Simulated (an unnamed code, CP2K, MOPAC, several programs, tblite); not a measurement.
# Many methods on one cell: Ca3SnO (antiperovskite)

Ca3SnO built on the antiperovskite prototype, relaxed with r2SCAN in the unnamed code, was computed with several methods. It is cubic, Pm-3m (No. 221); conventional cell a = 4.817 Å, 22.36 Å³ an atom. Sn is surrounded by 12 Ca at 3.41 Å; O is surrounded by 6 Ca at 2.41 Å; Ca is surrounded by 2 O at 2.41 Å and 4 Sn at 3.41 Å. No spin polarisation and no zero-point or thermal motion; the cell was built from a prototype and may be hypothetical.

```cif
data_structure
_symmetry_space_group_name_H-M 'P 1'
_symmetry_Int_Tables_number 1
_cell_length_a 4.8175
_cell_length_b 4.8175
_cell_length_c 4.8175
_cell_angle_alpha 90.000
_cell_angle_beta 90.000
_cell_angle_gamma 90.000
_cell_volume 111.80
loop_
_atom_site_label
_atom_site_type_symbol
_atom_site_fract_x
_atom_site_fract_y
_atom_site_fract_z
_atom_site_occupancy
Sn1 Sn 0.00000 0.00000 0.00000 1
O1 O 0.50000 0.50000 0.50000 1
Ca1 Ca 0.50000 0.50000 0.00000 1
Ca2 Ca 0.50000 0.00000 0.50000 1
Ca3 Ca 0.00000 0.50000 0.50000 1
```

Gaps and times are for a single point on this cell; volume and bulk modulus come from each method's own relaxation or energy curve at fixed shape. Times are rough, from shared hosts (Intel Xeon 6975P-C), and each method has its own mesh and cell size. PM7 (MOPAC): levels, charges or heat of formation failed a check of plausibility, so no values are given. PM6 (MOPAC), PM7 (MOPAC), GFN1-xTB (tblite) treat a cluster of cells at its zone centre, which samples few k points: where these miss a band edge, the gap comes out too large for that reason alone. Gaps from k meshes are read at a limited set of points (mesh, symmetry points, PBE's band edges), so each method's own least gap may be somewhat smaller. xTB and the PM methods were fitted mostly to molecules, and can miss a solid's gap by electronvolts. Minimal bases can be far off for gaps. d marks a direct gap, i an indirect one (no mark: not told apart), a dash a value that wasn't computed or didn't pass its checks.

```json
{"method": "light PBE (260 eV and a coarse mesh)", "kind": "light plane-wave", "gap (eV)": "overlap 0.05", "own volume (Å³/atom)": "–", "bulk modulus (GPa)": "–", "atoms computed": "5", "processor time": "0.63 s"}
{"method": "PM6 (MOPAC)", "kind": "semi-empirical", "gap (eV)": "1.82", "own volume (Å³/atom)": "–", "bulk modulus (GPa)": "–", "atoms computed": "40", "processor time": "–"}
{"method": "PBE", "kind": "semilocal", "gap (eV)": "overlap 0.06", "own volume (Å³/atom)": "22.71", "bulk modulus (GPa)": "55", "atoms computed": "5", "processor time": "2.4 s"}
{"method": "GFN1-xTB (tblite)", "kind": "tight binding", "gap (eV)": "0.15", "own volume (Å³/atom)": "–", "bulk modulus (GPa)": "–", "atoms computed": "40", "processor time": "–"}
{"method": "PM7 (MOPAC)", "kind": "semi-empirical", "gap (eV)": "–", "own volume (Å³/atom)": "–", "bulk modulus (GPa)": "–", "atoms computed": "40", "processor time": "–"}
{"method": "r2SCAN", "kind": "semilocal", "gap (eV)": "0.14 d", "own volume (Å³/atom)": "22.36", "bulk modulus (GPa)": "60", "atoms computed": "5", "processor time": "5.6 s"}
{"method": "PBE/SZV (CP2K)", "kind": "small basis", "gap (eV)": "0.08 i", "own volume (Å³/atom)": "–", "bulk modulus (GPa)": "–", "atoms computed": "5", "processor time": "–"}
{"method": "PBE/DZVP (CP2K)", "kind": "small basis", "gap (eV)": "overlap 0.07", "own volume (Å³/atom)": "23.20", "bulk modulus (GPa)": "51", "atoms computed": "5", "processor time": "–"}
```

Against r2SCAN (0.14 eV) and with closed or daggered gaps left aside, the nearest gap at the points sampled is that of GFN1-xTB (tblite) (+0.01 eV) and the farthest that of PM6 (MOPAC) (+1.68 eV). r2SCAN is only a yardstick of convenience: semilocal gaps usually lie below measured ones, which GLLB-SC and hybrids aim to mend.

Volumes against r2SCAN's: PBE +1.6 %, PBE/DZVP (CP2K) +3.8 %.

Runs without a result: GFN2-xTB (tblite) (single point).

With PBE the bands overlap or touch, or nearly. Semilocal functionals can close a real gap, so this doesn't show a metal; small gaps of other methods may in turn close between the points read or with spin-orbit coupling, and the solid may be a semimetal.

No spin-orbit coupling is included; it can move band edges with weight on the heavy atoms by tenths of an eV.
